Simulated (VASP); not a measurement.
# ZnSe (Stilleite): structure and properties in VASP, part 4 of 6

Wanted: the relaxed cell of ZnSe (Stilleite) and its properties. The start is a cell from a database of measured crystal structures.

VASP 6.6.1, plane waves and PAW; the level of theory is named at each step.

So far, gap on the k-mesh (eV): 1.11 in steps 2, 6 and 7. The relaxed cell has a = 5.693 Å (conventional setting).

## 8. Bands along the symmetry lines (rev-vdW-DF2 + SOC)

This step: rev-vdW-DF2, spin-orbit coupling; plane waves and PAW (Zn, Se) (VASP 6.6.1).

The mesh alone shows little of the dispersion and can miss band extrema, so KPOINTS_OPT adds a path through the symmetry points after the self-consistent cycle. Spin-orbit coupling needs spinors and the noncollinear program, where each band holds one electron.

INCAR

```
SYSTEM = ZnSe
PREC = Accurate
ENCUT = 400
EDIFF = 1E-06
NELM = 100
ISMEAR = 0
SIGMA = 0.05
LREAL = .FALSE.
ALGO = Normal
GGA = MK
AGGAC = 0
LUSE_VDW = .TRUE.
PARAM1 = 0.1234
PARAM2 = 0.711357
ZAB_VDW = -1.8867
LASPH = .TRUE.
LNONCOLLINEAR = .TRUE.
MAGMOM = 0 0 0 0 0 0
NBANDS = 30
GGA_COMPAT = .FALSE.
LSORBIT = .TRUE.
LORBIT = 11
LWAVE = .FALSE.
LCHARG = .FALSE.
KPAR = 2
```

POSCAR

```
ZnSe
1.0
    0.0000000000      2.8464735137      2.8464735137
    2.8464735137      0.0000000000      2.8464735137
    2.8464735137      2.8464735137      0.0000000000
Zn Se
1 1
Direct
    0.0000000000      0.0000000000      0.0000000000
    0.2500000000      0.2500000000      0.2500000000
```

KPOINTS

```
Automatic mesh
0
Gamma
7 7 7
0 0 0
```

KPOINTS_OPT

```
Line mode
16
Line-mode
Reciprocal
  0.00000000   0.00000000   0.00000000 GAMMA
  0.50000000   0.00000000   0.50000000 X

  0.50000000   0.00000000   0.50000000 X
  0.50000000   0.25000000   0.75000000 W

  0.50000000   0.25000000   0.75000000 W
  0.37500000   0.37500000   0.75000000 K

  0.37500000   0.37500000   0.75000000 K
  0.00000000   0.00000000   0.00000000 GAMMA

  0.00000000   0.00000000   0.00000000 GAMMA
  0.50000000   0.50000000   0.50000000 L

  0.50000000   0.50000000   0.50000000 L
  0.62500000   0.25000000   0.62500000 U

  0.62500000   0.25000000   0.62500000 U
  0.50000000   0.25000000   0.75000000 W

  0.50000000   0.25000000   0.75000000 W
  0.50000000   0.50000000   0.50000000 L

  0.50000000   0.50000000   0.50000000 L
  0.37500000   0.37500000   0.75000000 K

  0.62500000   0.25000000   0.62500000 U
  0.50000000   0.00000000   0.50000000 X
```

Potentials, in the order of the species: Zn and Se (PBE family, release 64).

Run with:

```bash
$ mpirun -np 2 vasp_ncl
```

What it wrote:

```text
[... set-up lines as in an earlier step ...]
 entering main loop
       N       E                     dE             d eps       ncg     rms          rms(c)
DAV:   1     0.114906911554E+03    0.11491E+03   -0.70453E+03  1800   0.114E+03
DAV:   2     0.887398846245E+01   -0.10603E+03   -0.10008E+03  1834   0.280E+02
DAV:   3    -0.198572888963E+01   -0.10860E+02   -0.10732E+02  2144   0.909E+01
DAV:   4    -0.219036911318E+01   -0.20464E+00   -0.20445E+00  2040   0.132E+01
DAV:   5    -0.219141711228E+01   -0.10480E-02   -0.10480E-02  2096   0.896E-01    0.451E+00
DAV:   6    -0.191180404725E+01    0.27961E+00   -0.47946E-01  2472   0.249E+01    0.341E+00
DAV:   7    -0.189937289253E+01    0.12431E-01   -0.24192E-01  2034   0.408E+00    0.145E+00
DAV:   8    -0.189899603189E+01    0.37686E-03   -0.41618E-03  2012   0.657E-01    0.557E-01
DAV:   9    -0.189892525186E+01    0.70780E-04   -0.70079E-04  2304   0.428E-01    0.237E-01
DAV:  10    -0.189896420114E+01   -0.38949E-04   -0.10126E-04  2002   0.867E-02    0.550E-02
DAV:  11    -0.189898526462E+01   -0.21063E-04   -0.21682E-05  2266   0.968E-02    0.123E-02
DAV:  12    -0.189898625718E+01   -0.99256E-06   -0.87337E-06  2132   0.651E-02
   1 F= -.18989863E+01 E0= -.18989863E+01  d E =-.984218E-12  mag=    -0.0000     0.0000    -0.0000
 Start KPOINTS_OPT (optional k-point list driver)
k-point batch [1-30\160]
       N       E                     dE             ncg
DAV:   1     0.115238614467E+04   -0.10651E+05     1808
DAV:   2    -0.199589706132E+04   -0.31483E+04     1800
DAV:   3    -0.230922744792E+04   -0.31333E+03     2164
DAV:   4    -0.231490145564E+04   -0.56740E+01     2080
DAV:   5    -0.231492695416E+04   -0.25499E-01     2190
DAV:   6    -0.231492715996E+04   -0.20580E-03     2090
DAV:   7    -0.231492716229E+04   -0.23334E-05     1990
DAV:   8    -0.231492716240E+04   -0.10456E-06     1508
[...]
k-point batch [151-160\160]
       N       E                     dE             ncg
DAV:   1     0.106649335188E+05   -0.49971E+04      600
DAV:   2     0.961937269662E+04   -0.10456E+04      608
DAV:   3     0.952043872785E+04   -0.98934E+02      750
DAV:   4     0.951895938010E+04   -0.14793E+01      706
DAV:   5     0.951895297881E+04   -0.64013E-02      760
DAV:   6     0.951895292979E+04   -0.49021E-04      726
DAV:   7     0.951895292928E+04   -0.50626E-06      640
```

Run time: 3.1 min. Hardware: 2 MPI ranks of AMD EPYC 7R43, shared host; peak memory 0.83 GiB.

OUTCAR, selected parts (step 8):

```text
   k-points           NKPTS =     30   k-points in BZ     NKDIM =     30   number of bands    NBANDS=     30

   NELECT =      18.0000    total number of electrons

 E-fermi :   1.7454

 k-point     1 :       0.0000    0.0000    0.0000
  band No.  band energies     occupation
    ...
     14       1.1455      1.00000
     15       1.5279      1.00000
     16       1.5279      1.00000
     17       1.5279      1.00000
     18       1.5279      1.00000
     19       2.5096      0.00000
     20       2.5096      0.00000
     21       7.0762      0.00000
     22       7.0762      0.00000
     23       7.2220      0.00000
    ...

Total vdW correction in eV:      3.3265865

  Total        0.0047003      0.0047003      0.0047003      0.0000000      0.0000000      0.0000000
  in kB        0.1632603      0.1632603      0.1632603      0.0000000      0.0000000      0.0000000
  external PRESSURE =       0.1632603 kB  Pullay stress =       0.0000000 kB

 POSITION                                       TOTAL-FORCE (eV/Angst)
 -----------------------------------------------------------------------------------
      0.00000      0.00000      0.00000         0.000000      0.000000      0.000000
      1.42324      1.42324      1.42324        -0.000000     -0.000000     -0.000000
 -----------------------------------------------------------------------------------
    total drift:                                0.000001      0.000001      0.000001

  FREE ENERGIE OF THE ION-ELECTRON SYSTEM (eV)
  ---------------------------------------------------
  free  energy   TOTEN  =        -1.8989862572 eV

  energy  without entropy=       -1.8989862572  energy(sigma->0) =       -1.89898626

Total vdW correction in eV:      3.3265507

 Spin-Orbit-Coupling matrix elements
 Ion:    1  E_soc:     -0.0086309
 Ion:    2  E_soc:     -0.0374493

 magnetization (x)
# of ion       s       p       d       tot
------------------------------------------
    1        0.000  -0.000  -0.000   0.000
    2        0.000   0.000   0.000   0.000
--------------------------------------------------
tot          0.000  -0.000  -0.000   0.000

 magnetization (y)
# of ion       s       p       d       tot
------------------------------------------
    1        0.000  -0.000  -0.000   0.000
    2        0.000   0.000   0.000   0.000
--------------------------------------------------
tot          0.000  -0.000  -0.000   0.000

 magnetization (z)
# of ion       s       p       d       tot
------------------------------------------
    1       -0.000   0.000  -0.000  -0.000
    2        0.000   0.000   0.000   0.000
--------------------------------------------------
tot         -0.000   0.000  -0.000  -0.000

[... 6 parts as in an earlier step ...]

[... 10 further parts left out ...]
```

Numbers from this step:

| Quantity | Value |
| --- | --- |
| bands | 30 |
| irreducible k-points | 30 |
| free energy (TOTEN) | -1.899 eV |
| Fermi energy | 1.745 eV |
| pressure | 0.01633 GPa |
| least gap on mesh and path | 0.9815 eV |
| least direct gap on mesh and path | 0.9816 eV |

On-site spin-orbit energy by atom:

| atom | on-site spin-orbit energy (eV) |
| --- | --- |
| Zn1 | -0.0086 |
| Se2 | -0.0374 |

The electronic bands at the labelled points (eV, zero at the valence-band top; v1 is the highest filled band, c1 the lowest empty one):

| point | v4 | v3 | v2 | v1 | c1 | c2 | c3 | c4 |
| --- | --- | --- | --- | --- | --- | --- | --- | --- |
| Γ | 0.00 | 0.00 | 0.00 | 0.00 | 0.98 | 0.98 | 5.55 | 5.55 |
| 0.53 of the way | -1.55 | -1.55 | -1.37 | -1.37 | 3.64 | 3.64 | 3.80 | 3.80 |
| X | -2.35 | -2.35 | -2.18 | -2.18 | 2.80 | 2.80 | 3.26 | 3.26 |
| 0.53 of the way | -2.71 | -2.59 | -2.50 | -2.49 | 3.78 | 3.80 | 4.13 | 4.22 |
| W | -2.97 | -2.79 | -2.72 | -2.71 | 5.15 | 5.28 | 5.34 | 5.39 |
| 0.47 of the way | -3.13 | -3.01 | -2.31 | -2.27 | 4.18 | 4.23 | 5.34 | 5.45 |
| K | -3.23 | -3.12 | -1.88 | -1.88 | 3.38 | 3.39 | 5.32 | 5.43 |
| 0.53 of the way | -1.72 | -1.63 | -0.54 | -0.53 | 3.37 | 3.44 | 5.60 | 5.67 |
| Γ | 0.00 | 0.00 | 0.00 | 0.00 | 0.98 | 0.98 | 5.55 | 5.55 |
| 0.53 of the way | -0.75 | -0.75 | -0.52 | -0.51 | 2.49 | 2.49 | 6.24 | 6.24 |
| L | -1.09 | -1.09 | -0.86 | -0.86 | 2.30 | 2.30 | 6.18 | 6.18 |
| 0.47 of the way | -2.24 | -2.18 | -1.30 | -1.30 | 3.45 | 3.50 | 5.61 | 5.64 |
| U | -3.23 | -3.12 | -1.88 | -1.88 | 3.38 | 3.39 | 5.32 | 5.43 |
| 0.47 of the way | -3.15 | -3.03 | -2.23 | -2.19 | 4.01 | 4.05 | 5.34 | 5.45 |
| W | -2.97 | -2.79 | -2.72 | -2.71 | 5.15 | 5.28 | 5.34 | 5.39 |
| 0.47 of the way | -2.67 | -2.57 | -1.66 | -1.61 | 4.07 | 4.15 | 5.33 | 5.35 |
| L | -1.09 | -1.09 | -0.86 | -0.86 | 2.30 | 2.30 | 6.18 | 6.18 |
| 0.47 of the way | -2.24 | -2.18 | -1.30 | -1.30 | 3.45 | 3.50 | 5.61 | 5.64 |
| K | -3.23 | -3.12 | -1.88 | -1.88 | 3.38 | 3.39 | 5.32 | 5.43 |
| jump to U | -3.23 | -3.12 | -1.88 | -1.88 | 3.38 | 3.39 | 5.32 | 5.43 |
| 0.53 of the way | -2.65 | -2.59 | -2.17 | -2.16 | 3.03 | 3.05 | 3.74 | 3.80 |
| X | -2.35 | -2.35 | -2.18 | -2.18 | 2.80 | 2.80 | 3.26 | 3.26 |

Of the projections kept (Zn, Se), the largest for each band there; the rest of the weight can lie on other orbitals:

| point | v4 | v3 | v2 | v1 | c1 | c2 | c3 | c4 |
| --- | --- | --- | --- | --- | --- | --- | --- | --- |
| Γ | Se 0.80 | Se 0.80 | Se 0.80 | Se 0.80 | Zn 0.56 | Zn 0.56 | Zn 0.74 | Zn 0.74 |
| X | Se 0.76 | Se 0.76 | Se 0.74 | Se 0.74 | Zn 0.65 | Zn 0.65 | Zn 0.65 | Zn 0.65 |
| W | Se 0.67 | Se 0.67 | Se 0.74 | Se 0.72 | Se 0.56 | Se 0.70 | Se 0.62 | Se 0.54 |
| K | Se 0.69 | Se 0.69 | Se 0.74 | Se 0.75 | Zn 0.64 | Zn 0.65 | Se 0.58 | Se 0.58 |
| Γ | Se 0.80 | Se 0.80 | Se 0.80 | Se 0.80 | Zn 0.56 | Zn 0.56 | Zn 0.74 | Zn 0.74 |
| L | Se 0.76 | Se 0.76 | Se 0.77 | Se 0.77 | Zn 0.66 | Zn 0.66 | Zn 0.65 | Zn 0.65 |

The gap moves by -0.13 eV against rev-vdW-DF2, which ran on another mesh.

The path shows a direct gap of 0.98 eV (valence top at Γ, conduction bottom at Γ).

## 9. Starting orbitals for the hybrid

This step: PBEsol; plane waves and PAW (Zn, Se) (VASP 6.6.1).

A hybrid converges badly from random orbitals, so a cheap semilocal run writes a WAVECAR on the same mesh first.

INCAR

```
SYSTEM = ZnSe
PREC = Accurate
ENCUT = 400
EDIFF = 1E-05
NELM = 100
ISMEAR = 0
SIGMA = 0.05
LREAL = .FALSE.
ALGO = Normal
GGA = PS
NBANDS = 15
LORBIT = 11
LWAVE = .TRUE.
LCHARG = .FALSE.
KPAR = 2
```

POSCAR is that of step 8.

KPOINTS

```
Automatic mesh
0
Gamma
4 4 4
0 0 0
```

Run with:

```bash
$ mpirun -np 2 vasp_std
```

What it wrote:

```text
[banner, memory and clock lines left out]
running    2 mpi-ranks, on    1 nodes
 distrk:  each k-point on    1 cores,    2 groups
 distr:  one band on    1 cores,    1 groups

 POSCAR found type information on POSCAR ZnSe
 POSCAR found :  2 types and       2 ions
 [... a notice as in an earlier step ...]

 LDA part: xc-table for (Slater+PW92), standard interpolation
 POSCAR, INCAR and KPOINTS ok, starting setup
 FFT: planning ... GRIDC
 FFT: planning ... GRID_SOFT
 FFT: planning ... GRID
 WAVECAR not read
 entering main loop
       N       E                     dE             d eps       ncg     rms          rms(c)
DAV:   1     0.738277837446E+02    0.73828E+02   -0.76751E+03   240   0.114E+03
DAV:   2    -0.260707006835E+01   -0.76435E+02   -0.72500E+02   275   0.219E+02
DAV:   3    -0.698213199006E+01   -0.43751E+01   -0.43621E+01   289   0.554E+01
DAV:   4    -0.701572461222E+01   -0.33593E-01   -0.33589E-01   296   0.539E+00
DAV:   5    -0.701589604389E+01   -0.17143E-03   -0.17143E-03   310   0.339E-01    0.456E+00
DAV:   6    -0.671643996742E+01    0.29946E+00   -0.68450E-01   335   0.281E+01    0.358E+00
DAV:   7    -0.669555855039E+01    0.20881E-01   -0.17791E-01   254   0.396E+00    0.155E+00
DAV:   8    -0.669324067829E+01    0.23179E-02   -0.42118E-03   329   0.676E-01    0.436E-01
DAV:   9    -0.669310383772E+01    0.13684E-03   -0.93914E-04   268   0.299E-01    0.684E-02
DAV:  10    -0.669317037476E+01   -0.66537E-04   -0.18902E-04   284   0.171E-01    0.196E-02
DAV:  11    -0.669316500847E+01    0.53663E-05   -0.32825E-05   291   0.850E-02
   1 F= -.66931650E+01 E0= -.66931650E+01  d E =-.127264E-13
 writing wavefunctions
```

Run time: 4.2 s. Hardware: 2 MPI ranks; peak memory 0.23 GiB; 6.2 s of CPU time.

OUTCAR, selected parts (step 9):

```text
   k-points           NKPTS =      8   k-points in BZ     NKDIM =      8   number of bands    NBANDS=     15

   NELECT =      18.0000    total number of electrons

 E-fermi :   1.6593

 k-point     1 :       0.0000    0.0000    0.0000
  band No.  band energies     occupation
    ...
      5      -4.7725      2.00000
      6      -4.7725      2.00000
      7       1.4075      2.00000
      8       1.4075      2.00000
      9       1.4075      2.00000
     10       2.5082      0.00000
     11       7.1169      0.00000
     12       7.1169      0.00000
     13       7.1169      0.00000
     14      11.0747      0.00000
    ...

  Total       -0.4520767     -0.4520767     -0.4520767      0.0000000      0.0000000      0.0000000
  in kB      -15.7025880    -15.7025880    -15.7025880      0.0000000      0.0000000      0.0000000
  external PRESSURE =     -15.7025880 kB  Pullay stress =       0.0000000 kB

 POSITION                                       TOTAL-FORCE (eV/Angst)
 -----------------------------------------------------------------------------------
      0.00000      0.00000      0.00000        -0.000000      0.000000     -0.000000
      1.42324      1.42324      1.42324         0.000000     -0.000000      0.000000
 -----------------------------------------------------------------------------------
    total drift:                                0.000001      0.000001      0.000001

  FREE ENERGIE OF THE ION-ELECTRON SYSTEM (eV)
  ---------------------------------------------------
  free  energy   TOTEN  =        -6.6931650085 eV

  energy  without entropy=       -6.6931650085  energy(sigma->0) =       -6.69316501

[... 6 parts as in an earlier step ...]

[... 10 further parts left out ...]
```

A gap read on the k-mesh alone can miss the band edges.

This step gave:

```
SCF cycles                     : 11
bands                          : 15
irreducible k-points           : 8
free energy (TOTEN)            : -6.693 eV
Fermi energy                   : 1.659 eV
pressure                       : -1.570 GPa
gap on the k-mesh              : 1.101 eV
least direct gap on the k-mesh : 1.101 eV
```

(Continued in part 5 of 6.)

[Lines on the potential files, build, host, timing and source positions are cut from VASP's logs without a mark.]

[Logs are printed without paths, hosts, clocks, repeated set-up lines and the standing remarks that a program may print on its own settings, such as how far it seeks lower states.]

[Hosts, paths, dates, database ids (printed as entryN), source tags and the programs' standing remarks are cut or masked in the printed files.]

[A measured line is paired with the nearest computed mode of its activity, which favours agreement.]

[In band tables of VASP the shares of atoms and orbitals are scaled to a sum of 1 inside the atoms' spheres.]
